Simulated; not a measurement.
**AgBiS2: the cell at several levels of theory**

Aim: relax an ordered 8-atom cell of AgBiS2 on the rocksalt lattice (R-3m) with PBE and r2SCAN and see how far the functionals disagree on the cell. This is a trial cell built on a prototype, not taken from a measured structure, and it needn't be the compound's ground state.

The runs shown are made with an electronic-structure code. PAW datasets, plane waves, zero pressure. These are computed values for a spin-unpolarised cell that may be hypothetical; none is a measurement.

**1. The structure to begin with**

This is the cell as the run starts from it, not yet at rest; its lengths are not the crystal's.

Space group R-3m (No. 166), trigonal; conventional cell a = 3.723 Å, c = 36.481 Å, 18.25 Å³ an atom. Around Ag lie 6 S at 2.63 Å; around Bi lie 6 S at 2.63 Å; around S lie 6 Ag at 2.63 Å; around S lie 3 Ag at 2.63 Å and 3 Bi at 2.63 Å; around S lie 6 Bi at 2.63 Å.

Coordinates:

```xyz
8
Lattice="1.8617 1.0748 12.1603 -1.8617 1.0748 12.1603 0.0000 -2.1497 12.1603" Properties=species:S:1:pos:R:3 pbc="T T T"
Ag    0.0000    0.0000   31.9209
Ag    0.0000    0.0000    4.5601
Bi    0.0000    0.0000   13.6804
Bi    0.0000    0.0000   22.8006
S     0.0000    0.0000   18.2405
S     0.0000    0.0000   27.3607
S     1.8617    1.0748   12.1603
S     0.0000    0.0000    9.1202
```

**2. Relaxing with PBE**

Input file input.yaml:

```yaml
crystal:
  lattice:
    - [1.8616626018, 1.0748314043, 12.1603291936]
    - [-1.8616626018, 1.0748314043, 12.1603291936]
    - [0.0, -2.1496628086, 12.1603291936]
  atoms:
    - { symbol: Ag, position: [0.875, 0.875, 0.875] }
    - { symbol: Ag, position: [0.125, 0.125, 0.125] }
    - { symbol: Bi, position: [0.375, 0.375, 0.375] }
    - { symbol: Bi, position: [0.625, 0.625, 0.625] }
    - { symbol: S, position: [0.5, 0.5, 0.5] }
    - { symbol: S, position: [0.75, 0.75, 0.75] }
    - { symbol: S, position: [1.0, 0.0, 0.0] }
    - { symbol: S, position: [0.25, 0.25, 0.25] }
kpoints:
  mp_grid: { grid: [8, 8, 8] }
hamiltonian:
  xc: pbe
scf:
  occupations: { method: fermi_dirac, width: 0.02 }
relax:
  f_tol: 0.005
  cell: {}
```

The log of the run:

```text
basis.fft_grid_basis auto: the FFT boxes are laid along the combinations [[1, 0, -1], [0, 1, -1], [0, 0, 1]] of the cell's own vectors, 3.723, 3.723 and 12.349 Å long. The dense box has 25×25×90 points. Along the cell's own vectors, as sized, it would have 90×90×90, 12.96 times as many. Of the 12 symmetry operations that the crystal satisfies within crystal.symmetry.tolerance (time reversal apart; of a slab, those that keep its plane) the dense box along the cell's own vectors carries 12, and the one as laid loses 8 of those. basis.fft_grid_basis: typed keeps the cell's own vectors: state it where this run's energies or levels are differenced outside the engine with another run's, or held beside a run that keeps those vectors.
Engine: dft, x86_64-unknown-linux-gnu
Pseudopotentials: kind: paw
Pseudopotential: Ag, paw, valence charge 19, recommended cutoff 420 eV (normal), Ag.paw
Pseudopotential: Bi, paw, valence charge 15, recommended cutoff 420 eV (normal), Bi.paw
Pseudopotential: S, paw, valence charge 6, recommended cutoff 420 eV (normal), S.paw
Functional definition: PBE
  parameter kappa = 0.804
  parameter beta = 0.06672455060314922
  exchange = pbe_x(kappa = kappa, mu = beta*pi^2/3)
  correlation = pbe_c(beta = beta)
Crystal: 8 atoms, lattice volume = 145.995 Å³
Basis set: ecut = 420 eV, 2873 PW (Γ), FFT grids on a1−a3, a2−a3, a3, exchange–correlation on 50×50×180 points (8 copies of the dense FFT grid, shifted against one another)
Bands: 56, of which v1, the nominal top of the filled ones, is band 46 counted from 1 (45 counted from 0)
Symmetry: 12 space group operations
Space group: R-3m (ITA 166), of the structure as read, at distance tolerance 5.3e-5 Å
k-points: 65 of 512
Non-local potential: Ag, projectors of the file, l = 0: 3, l = 1: 2, l = 2: 2, l = 3: 1
Non-local potential: Bi, projectors of the file, l = 0: 2, l = 1: 2, l = 2: 2, l = 3: 2
Non-local potential: S, projectors of the file, l = 0: 2, l = 1: 2, l = 2: 2
PAW form: soft (Blöchl's): semilocal exchange-correlation on the pseudo side does not see the compensation charge
PAW one-centre angular grid: Ag, 590 points (default); XC on 64 Gauss nodes
PAW one-centre angular grid: Bi, 590 points (default); XC on 64 Gauss nodes
PAW one-centre angular grid: S, 110 points (default); XC on 64 Gauss nodes
Initial density: superposition of atomic densities (neutral atoms: chi_scale 0, normalization atom), corrected by the library's trained network
Initial wavefunctions: pseudopotential atomic-orbital guess
Functional: x = pbe(κ = 0.804, μ = 0.2195149727645171), c = pbe(β = 0.06672455060314922)
SCF iter   1: F=—  HF=-43580.549263 eV  |F-HF|=—  |Δ(HF+E_count)|=         —  Δρ=6.86e-3  dr2=9.82e-1  ethr=1.77e-3  ⟨swp⟩=7.5  Hψ=15052  notcnv=0  defer=12
preconditioner: auto → Kerker (q_TF=auto, 2.526 Å⁻¹)  [metal: Δε(μ)=0.009 eV  Ē_g=14.063 eV  σ=0.020 eV  W_gap=0.11  n_scr=44 (ndim 8)  ℏωp=26.8 eV  f_vac=0.000  D(μ)=1.51/eV (n_scr^D=4)]
SCF iter   2: F=—  HF=-43580.513026 eV  |F-HF|=—  |Δ(HF+E_count)|=   3.62e-2  Δρ=2.59e-3  dr2=2.03e-1  ethr=1.07e-3  ⟨swp⟩=1.2  Hψ=4238  notcnv=0  defer=69
SCF iter   3: F=—  HF=-43580.503225 eV  |F-HF|=—  |Δ(HF+E_count)|=   9.80e-3  Δρ=1.38e-3  dr2=6.11e-2  ethr=2.20e-4  ⟨swp⟩=1.2  Hψ=3527  notcnv=0  defer=130
SCF iter   4: F=—  HF=-43580.499147 eV  |F-HF|=—  |Δ(HF+E_count)|=   4.08e-3  Δρ=6.75e-4  dr2=3.12e-3  ethr=6.64e-5  ⟨swp⟩=2.1  Hψ=3987  notcnv=0  defer=130
SCF iter   5: F=—  HF=-43580.498331 eV  |F-HF|=—  |Δ(HF+E_count)|=   8.16e-4  Δρ=2.89e-4  dr2=1.35e-4  ethr=3.39e-6  ⟨swp⟩=2.3  Hψ=5060  notcnv=0  defer=130
SCF iter   6: F=—  HF=-43580.498046 eV  |F-HF|=—  |Δ(HF+E_count)|=   2.86e-4  Δρ=8.90e-5  dr2=4.26e-5  ethr=1.46e-7  ⟨swp⟩=2.0  Hψ=5389  notcnv=0  defer=130
SCF iter   7: F=—  HF=-43580.498628 eV  |F-HF|=—  |Δ(HF+E_count)|=   5.82e-4  Δρ=1.90e-5  dr2=8.92e-7  ethr=4.63e-8  ⟨swp⟩=2.0  Hψ=4111  notcnv=0  defer=130
SCF iter   8: F=-43580.498628 eV  HF=-43580.498628 eV  |F-HF|=1.93e-8  |Δ(HF+E_count)|=   5.99e-7  Δρ=6.34e-6  dr2=7.81e-8  ethr=1.09e-10  ⟨swp⟩=5.0  Hψ=13992  notcnv=0
SCF 1 converged in 8 iterations: F = -43580.498628 eV  dr2 = 7.81e-8
relax step   1: F+E_penalty+E_count = -43580.49862847 eV  Δ(F+E_penalty+E_count) = +0.000e0 eV  max|allowed force component| = 1.569e0 eV/Å  Δτ_max = 0.0000 Å  P = +25.349 GPa  Ω = 145.995 Å³  (8 SCF iters, dr2 threshold 1.00e-7 eV, accepted)
[... from here on, the SCF cycles and remarks between the steps are left out ...]
relax step   2: F+E_penalty+E_count = -43582.99356472 eV  Δ(F+E_penalty+E_count) = -2.495e0 eV  max|allowed force component| = 8.314e-1 eV/Å  Δτ_max = 0.1066 Å  P = +6.648 GPa  Ω = 167.179 Å³  energy of the carried Pulay correction = -5.834e-3 eV  (8 SCF iters, dr2 threshold 8.00e-7 eV, accepted)
relax step   3: F+E_penalty+E_count = -43583.53030855 eV  Δ(F+E_penalty+E_count) = -5.367e-1 eV  max|allowed force component| = 4.419e-1 eV/Å  Δτ_max = 0.1541 Å  P = +1.966 GPa  Ω = 175.328 Å³  energy of the carried Pulay correction = -7.875e-3 eV  (8 SCF iters, dr2 threshold 8.00e-7 eV, accepted)
relax step   4: F+E_penalty+E_count = -43583.65800766 eV  Δ(F+E_penalty+E_count) = -1.277e-1 eV  max|allowed force component| = 2.393e-1 eV/Å  Δτ_max = 0.1048 Å  P = +0.166 GPa  Ω = 180.955 Å³  energy of the carried Pulay correction = -9.225e-3 eV  (8 SCF iters, dr2 threshold 8.00e-7 eV, accepted)
relax step   5: F+E_penalty+E_count = -43583.70395279 eV  Δ(F+E_penalty+E_count) = -4.595e-2 eV  max|allowed force component| = 1.099e-1 eV/Å  Δτ_max = 0.0800 Å  P = -0.170 GPa  Ω = 183.956 Å³  energy of the carried Pulay correction = -9.927e-3 eV  (7 SCF iters, dr2 threshold 8.00e-7 eV, accepted)
relax step   6: F+E_penalty+E_count = -43583.71522574 eV  Δ(F+E_penalty+E_count) = -1.127e-2 eV  max|allowed force component| = 3.008e-2 eV/Å  Δτ_max = 0.0547 Å  P = +0.022 GPa  Ω = 185.265 Å³  energy of the carried Pulay correction = -1.023e-2 eV  (7 SCF iters, dr2 threshold 7.55e-7 eV, accepted)
relax step   7: F+E_penalty+E_count = -43583.71640416 eV  Δ(F+E_penalty+E_count) = -1.178e-3 eV  max|allowed force component| = 9.541e-3 eV/Å  Δτ_max = 0.0237 Å  P = +0.003 GPa  Ω = 186.276 Å³  energy of the carried Pulay correction = -1.046e-2 eV  (8 SCF iters, dr2 threshold 5.65e-8 eV, accepted)
relax step   8: F+E_penalty+E_count = -43583.71634936 eV  Δ(F+E_penalty+E_count) = +5.480e-5 eV  max|allowed force component| = 1.471e-2 eV/Å  Δτ_max = 0.0090 Å  P = -0.023 GPa  Ω = 186.569 Å³  energy of the carried Pulay correction = -1.053e-2 eV  (8 SCF iters, dr2 threshold 5.69e-9 eV, accepted)
relax step   9: F+E_penalty+E_count = -43583.71642136 eV  Δ(F+E_penalty+E_count) = -7.201e-5 eV  max|allowed force component| = 5.021e-4 eV/Å  Δτ_max = 0.0023 Å  P = -0.002 GPa  Ω = 186.509 Å³  energy of the carried Pulay correction = -1.051e-2 eV  (6 SCF iters, dr2 threshold 1.35e-8 eV, accepted)
relax step  10: F+E_penalty+E_count = -43583.73253084 eV  Δ(F+E_penalty+E_count) = -1.611e-2 eV  max|allowed force component| = 1.313e-3 eV/Å  Δτ_max = 0.0000 Å  P = +0.150 GPa  Ω = 186.509 Å³  stress off target by 2.02e-1 GPa  SCF on the basis re-selected at this cell (its energy is not comparable with the rows above)  (9 SCF iters)
relax step  11: F+E_penalty+E_count = -43583.73289233 eV  Δ(F+E_penalty+E_count) = -3.615e-4 eV  max|allowed force component| = 8.338e-3 eV/Å  Δτ_max = 0.0130 Å  P = -0.075 GPa  Ω = 187.464 Å³  energy of the carried Pulay correction = -1.932e-4 eV  (6 SCF iters, dr2 threshold 1.02e-7 eV, accepted)
relax step  12: F+E_penalty+E_count = -43583.73301366 eV  Δ(F+E_penalty+E_count) = -1.213e-4 eV  max|allowed force component| = 1.253e-3 eV/Å  Δτ_max = 0.0017 Å  P = +0.002 GPa  Ω = 187.356 Å³  energy of the carried Pulay correction = -1.698e-4 eV  (6 SCF iters, dr2 threshold 2.52e-8 eV, accepted)
relax step  13: F+E_penalty+E_count = -43583.73318521 eV  Δ(F+E_penalty+E_count) = -1.715e-4 eV  max|allowed force component| = 1.258e-3 eV/Å  Δτ_max = 0.0000 Å  P = +0.001 GPa  Ω = 187.356 Å³  stress off target by 3.29e-3 GPa  SCF on the basis re-selected at this cell (its energy is not comparable with the rows above)  (6 SCF iters)
basis re-selected at this cell: Δ(F+E_penalty+E_count) = -1.715e-4 eV, ΔP = -0.001 GPa vs the last step (what re-selecting the basis moved, of the pressure what is left beyond the Pulay correction that the steps carried, after the strain that the cell walked since its last selection, with what the two solves' SCF thresholds leave and, on support functions, any second-order correction that the steps lacked; it is no measure of the basis error at this ecutwfc). This SCF's stress stands 3.29e-3 GPa from its target on what of the cell is left free (relax.cell.stress_tol is 5.00e-2 GPa) and its largest allowed force component is 1.26e-3 eV/Å (relax.f_tol is 5.00e-3 eV/Å): within both
SCF converged after 6 iterations
Free energy (F): -43583.733185 eV
Harris-Foulkes:  -43583.733185 eV  (|F-HF|=8.00e-11)
Internal energy: -43583.729727 eV  (E = F + TS)
E sigma→0 (E₀):  -43583.731456 eV
Entropy (-TS):   -0.003458 eV (-0.432 meV/atom)
Fermi energy:    9.769873 eV
--- Per-component energies (eV) ---
  E_band       = -904.556220
  E_kinetic    = 2078.434416
  E_local      = -11402.404727  (includes V_loc(G=0)·N_el)
  E_nonlocal   = 1403.490063
  E_hartree    = 4769.591041
  E_xc         = -1058.072045
  E_vxc        = -1103.827629  (∫ρ·V_xc dr)
  E_paw        = -31533.764645  (= ΣΔE_a)
  E_vpaw       = -1419.429484  (= ΣTr[D̂ρ^β])
  E_aug_tail   = -0.000219  (compensation charges beyond the density's cutoff)
  E_ewald      = -7841.003611
  E_smearing   = -0.003458  (= −TS)
  E_closure    = 0.000000  (closes the sum)
  Σ components = -43583.733185   (vs F -43583.733185, Δ=0.00e0)
--- Forces (eV/Å), atoms counted from 1 ---
  atom   1  Ag     0.00000000     0.00000000     0.00014891
  atom   2  Ag     0.00000000     0.00000000    -0.00014891
  atom   3  Bi     0.00000000     0.00000000    -0.00125840
  atom   4  Bi    -0.00000000     0.00000000     0.00125840
  atom   5  S      0.00000000     0.00000000    -0.00000000
  atom   6  S      0.00000000     0.00000000    -0.00000673
  atom   7  S      0.00000000     0.00000000     0.00000000
  atom   8  S      0.00000000    -0.00000000     0.00000673
  max |Σ_I F_I| component: 3.37e-29 eV/Å
--- Stress (GPa, compression-positive) ---
        0.000303       0.000000       0.000000
        0.000000       0.000303      -0.000000
        0.000000      -0.000000       0.003286
  P = ⅓ Tr σ = 0.0013 GPa (0.013 kbar)
--- Band table (eV; the first three rows and the last of 65) ---
  k-point 0: bands = ["-81.3423", "-81.3405", "-44.8610", "-44.8512", "-44.8512", "-44.8455", "-44.8430", "-44.8430", "-14.2412", "-14.2412", "-14.2391", "-14.2391", "-14.2299", "-14.2272", "-14.2184", "-14.2184", "-14.2136", "-14.2136", "-5.3703", "-4.7853", "-3.5774", "-2.9775", "-0.5813", "0.6530", "4.5228", "4.5228", "4.6614", "5.7273", "5.7273", "6.0294", "6.0294", "6.4496", "6.5698", "6.5698", "6.6133", "6.6624", "6.6624", "6.9242", "7.0014", "7.0014", "7.0412", "7.1244", "7.1244", "8.7285", "8.9697", "9.9867", "9.9867", "10.4121", "10.4121", "10.9278", "11.3397", "11.6013", "11.6013", "14.3368", "14.9245", "15.4212"]
[... 3 lines left out ...]
--- Relaxed structure (11 steps of the walk, 11 accepted, 2 SCFs on fresh bases) ---
  F+E_penalty+E_count = -43583.73318521 eV   max|allowed force component| = 1.258e-3 eV/Å   (the final SCF, on the basis selected at the relaxed cell)
  cell:  # Å, volume = 187.3557 Å³
    - [2.06170845072532, 1.1903279290167892, 12.723942103715157]
    - [-2.06170845072532, 1.1903279290167892, 12.723942103715157]
    - [-7.799291235818903e-33, -2.3806558580335784, 12.723942103715157]
  atoms:
    - { symbol: Ag, position: [0.8612751424734217, 0.8612751424734217, 0.8612751424734219] }
    - { symbol: Ag, position: [0.138724857526578, 0.138724857526578, 0.138724857526578] }
    - { symbol: Bi, position: [0.3809327190248002, 0.3809327190248002, 0.3809327190248002] }
    - { symbol: Bi, position: [0.6190672809751998, 0.6190672809751998, 0.6190672809751998] }
    - { symbol: S, position: [0.4999999999999999, 0.4999999999999999, 0.49999999999999994] }
    - { symbol: S, position: [0.7520923657839905, 0.7520923657839905, 0.7520923657839905] }
    - { symbol: S, position: [1.0, -5.551115123125783e-17, 0.0] }
    - { symbol: S, position: [0.2479076342160095, 0.2479076342160095, 0.24790763421600953] }
```

Run time: 87 s. Hardware: 1 × GPU with 2 threads of an x86-64 CPU, shared host; peak host memory 1.3 GiB.

Step by step:

```csv
step,energy change (meV/atom),largest force (eV/Å),pressure (GPa),volume (Å³/atom)
1,0.0,1.5691,25.35,18.249
2,-311.9,0.8314,6.65,20.897
3,-379.0,0.4419,1.97,21.916
4,-394.9,0.2393,0.17,22.619
5,-400.7,0.1099,-0.17,22.994
6,-402.1,0.0301,0.02,23.158
7,-402.2,0.0095,0.00,23.285
8,-402.2,0.0147,-0.02,23.321
9,-402.2,0.0005,0.00,23.314
10,-404.2,0.0013,0.15,23.314
11,-404.3,0.0083,-0.08,23.433
12,-404.3,0.0013,0.00,23.419
13,-404.3,0.0013,0.00,23.419
```

Step 10 solves the same cell on a plane-wave basis chosen anew, so the energy can jump there without a move.

The table lists every geometry solved, with passes on a fresh basis, whose energies don't compare exactly with the rows above.

|  | before | after | change |
| --- | --- | --- | --- |
| a (Å) | 3.723 | 4.123 | +10.75 % |
| c (Å) | 36.481 | 38.172 | +4.63 % |
| volume (Å³/atom) | 18.249 | 23.419 | +28.33 % |
| shortest distance (Å) | 2.633 | 2.609 | -0.92 % |
| space group | R-3m | R-3m | same |

(Part 1 of 2 ends here.)
